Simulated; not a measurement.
**Relaxing CoRu2**

These are results of DFT r2SCAN, scalar-relativistic, plane waves, PAW, not measurements. Cutoff 500 eV, Γ-centred k mesh, Gaussian smearing, no spin polarisation in the final step.

CoRu2 was placed on the beta-cristobalite structure type (Fd-3m, No. 227), with Co in place of Si, Ru in place of O, at a guessed volume.

```yaml
crystal:
  lattice:
    - [0.00000, 3.64570, 3.64570]
    - [3.64570, 0.00000, 3.64570]
    - [3.64570, 3.64570, 0.00000]
  atoms:
    - { symbol: Co, position: [0.50000, 0.50000, 0.50000] }
    - { symbol: Co, position: [0.75000, 0.75000, 0.75000] }
    - { symbol: Ru, position: [0.62500, 0.62500, 0.62500] }
    - { symbol: Ru, position: [0.12500, 0.62500, 0.62500] }
    - { symbol: Ru, position: [0.62500, 0.62500, 0.12500] }
    - { symbol: Ru, position: [0.62500, 0.12500, 0.62500] }
```

Steps on the 4×4×4 mesh (6 atoms). 12 of 13 steps are shown, and the free energy counts from the last. Trial steps that were taken back and renewals of the plane-wave basis can be among the rows.

| step | ΔF (meV/atom) | V (Å³/atom) | P (GPa) |
| --- | --- | --- | --- |
| 1 | 10601.6 | 16.15 | 321.55 |
| 2 | 6674.0 | 18.63 | 198.75 |
| 3 | 4024.6 | 21.35 | 121.38 |
| 4 | 2241.6 | 24.40 | 71.13 |
| 5 | 1139.4 | 27.74 | 38.31 |
| 6 | 559.4 | 31.36 | 14.89 |
| 8 | 436.3 | 34.15 | 0.14 |
| 9 | 179.4 | 34.15 | 11.11 |
| 10 | 63.5 | 36.39 | 5.86 |
| 11 | 4.9 | 39.26 | 1.10 |
| 12 | 2.4 | 39.99 | 0.16 |
| 13 | 0.0 | 39.99 | 0.16 |

A final relaxation ran on a 8×8×8 mesh. The relaxed crystal, Fd-3m (No. 227):

```
Co Ru
1.0
     0.00000    4.93695    4.93695
     4.93695    0.00000    4.93695
     4.93695    4.93695    0.00000
Co Ru
2 4
Direct
  0.50000 0.50000 0.50000
  0.75000 0.75000 0.75000
  0.62500 0.62500 0.62500
  0.12500 0.62500 0.62500
  0.62500 0.62500 0.12500
  0.62500 0.12500 0.62500
```

```yaml
Volume_per_atom: 40.11 Å³
Density: 3.60 g/cm³
Energy_over_the_elements: 3.64 eV/atom
Gap_on_the_8×8×8_mesh: 0 eV (a metal)
```

Energies over the elements count from the elements' standard structures at the same level, with no empirical corrections.

The final run used a 8×8×8 mesh on its 6-atom cell and 0.10 eV smearing. The k mesh leaves about 4 meV/atom of noise in metals.

Symmetry constrained the relaxation, so the result can be a saddle point.

Cost: 3 runs of about 3.4 core-minutes in all, on Intel Xeon 6975P-C (Granite Rapids) (shared hosts).